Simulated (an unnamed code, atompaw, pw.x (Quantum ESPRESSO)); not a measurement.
From atom to crystal: PAW (atompaw) potential for N (Z = 7)

atompaw 4.2.0.5 input, output lines left out:

```
N 7
GGA-PBESOL scalarrelativistic loggrid 1500 logderivrange -3 5 201
2 2 0 0 0 0
2 1 3
0 0 0
c
v
v
2
2.05 2.00 1.85 2.05
y
-1.05
n
y
1.7
n
y
0.45
y
1.45
n
custom rrkj gramschmidtortho gaussian
bessel
2.05
2.05
2.05
2.05
1.95
2.05
```

Atomic tests: cutoffs needed: 15 Ry and 21 Ry (the cutoffs (Ry, on a coarse ladder) from which the occupation-weighted sum of valence levels, in a spherical-Bessel basis at the reference potential, stays within 10 and 1 mRy of its value at 400 Ry); ghost test: no extra level below or beside the all-electron valence levels (s, p, d, f tested) (spherical-Bessel basis up to 400 Ry, 20 bohr box); lowest eigenvalue of the overlap operator: 0.23 (p channel).

Crystal test: bcc N in pw.x 7.5, no spin, 18³ k-points, Fermi–Dirac smearing 0.01 Ry, cutoffs 40/400 Ry. The lattice is a test structure that the element need not adopt, and mesh and smearing are coarse. Spin polarisation is left out.

pw.x input:

```
&control
  calculation='scf', prefix='x', pseudo_dir='./', outdir='./tmp', tstress=.true., disk_io='none'
/
&system
  ibrav=0, nat=1, ntyp=1, ecutwfc=40, ecutrho=400, nbnd=9,
  occupations='smearing', smearing='fd', degauss=0.01
/
&electrons
  conv_thr=1e-09, mixing_beta=0.4, electron_maxstep=70
/
ATOMIC_SPECIES
N 1.0 N.UPF
CELL_PARAMETERS angstrom
  -1.19913132 1.19913132 1.19913132
  1.19913132 -1.19913132 1.19913132
  1.19913132 1.19913132 -1.19913132
ATOMIC_POSITIONS crystal
N 0.0000 0.0000 0.0000
K_POINTS automatic
18 18 18 0 0 0
```

```bash
pw.x < N.scf.in > N.scf.out
```

How does the run end?

It converges; the pressure is 0.52 GPa against -0.77 GPa from all-electron LAPW. The largest radius (2.05 bohr) exceeds half the bond length (1.96 bohr), so the spheres overlap, which is one possible source of error among others. The log shows:

```
     number of Kohn-Sham states=            9
     kinetic-energy cutoff     =      40.0000  Ry
     charge density cutoff     =     400.0000  Ry
     scf convergence threshold =      1.0E-09
     Exchange-correlation= SLA PW PSX PSC
     number of k points=   195  Fermi-Dirac smearing, width (Ry)=  0.0100
     iteration #  1     ecut=    40.00 Ry     beta= 0.40
     total energy              =     -27.50234849 Ry
     estimated scf accuracy    <       0.00236269 Ry
     iteration #  2     ecut=    40.00 Ry     beta= 0.40
     total energy              =     -27.50563388 Ry
     estimated scf accuracy    <       0.00105401 Ry
     iteration #  3     ecut=    40.00 Ry     beta= 0.40
     total energy              =     -27.50586020 Ry
     estimated scf accuracy    <       0.00000756 Ry
     iteration #  4     ecut=    40.00 Ry     beta= 0.40
     total energy              =     -27.50586459 Ry
     estimated scf accuracy    <       0.00000011 Ry
     iteration #  5     ecut=    40.00 Ry     beta= 0.40
     total energy              =     -27.50586473 Ry
     estimated scf accuracy    <       0.00000002 Ry
     iteration #  6     ecut=    40.00 Ry     beta= 0.40
     total energy              =     -27.50586475 Ry
     estimated scf accuracy    <          1.4E-09 Ry
     iteration #  7     ecut=    40.00 Ry     beta= 0.40
     the Fermi energy is     9.3647 ev
!    total energy              =     -27.50586476 Ry
     estimated scf accuracy    <          1.3E-10 Ry
     smearing contrib. (-TS)   =      -0.00233221 Ry
     The total energy is F=E-TS. E is the sum of the following terms:
     one-electron contribution =       4.06120483 Ry
     hartree contribution      =       1.86028011 Ry
     xc contribution           =      -4.74704897 Ry
     ewald contribution        =     -20.07494274 Ry
     one-center paw contrib.   =      -8.60302579 Ry
     convergence has been achieved in   7 iterations
          total   stress  (Ry/bohr**3)                   (kbar)     P=        5.17
     Message from routine punch:
     Nothing written, as per user request (disk_io='none')
```

One of the runs behind this, made with atompaw, took 2.6 s on one thread of Intel Xeon Platinum 8259CL. Launch command: `atompaw < N.input > N.log`. The machine was shared with other jobs, which can slow a run.
